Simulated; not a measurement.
# Structures of SrIr₃: which is lowest?

Plane-wave DFT with scalar-relativistic PAW potentials, cutoff 420 eV, Γ-centred meshes chosen by cell and gap, Gaussian smearing with energies taken to zero width. Every cell was relaxed (cell and atoms) in a run of its own, within the symmetry of its start. Functional: PBE.

Relaxed structures (starts from databases or built by putting these elements on another compound's sites):
A. Fm-3m, 4 atoms in the computed cell, a = 6.592 Å; sites (symmetry × multiplicity) Sr m-3m × 4, Ir -43m × 8 + m-3m × 4; start: built
B. Pm-3m, 4 atoms in the computed cell, a = 4.126 Å; sites (symmetry × multiplicity) Sr m-3m × 1, Ir 4/mm.m × 3; start: built
C. Pm-3n, 8 atoms in the computed cell, a = 5.294 Å; sites (symmetry × multiplicity) Sr m-3. × 2, Ir -4m.2 × 6; start: built

Task: Rank them by energy. Could pressure change the order?

Result:
| structure | group | E − E(lowest) (meV/atom) | V (Å³/atom) | gap on mesh (eV) |
| --- | --- | --- | --- | --- |
| B | Pm-3m | 0.0 | 17.56 | 0.00 |
| A | Fm-3m | 286 | 17.91 | 0.00 |
| C | Pm-3n | 482 | 18.55 | 0.00 |

B is lowest, 286 meV/atom under A. The lowest is also the densest of these, so pressure wouldn't bring one of the others in at first order. Other structures may lie lower than all of these, and vibrations aren't counted.

Spin-orbit coupling is left out, which matters for the bands of heavy elements.

Timing: 3 timed runs behind this (PBE cell relaxation; inputs of 4 to 8 atoms) took 47 s to 2.3 min of wall time each, on one thread of Arm Neoverse V1. Launch command: `dft run input.yaml --threads 1 --pin off --max-ram 2560MiB --backend cpu --events-out ev --progress --plain --runs-dir out`. The hosts were shared, and the program was a development build.
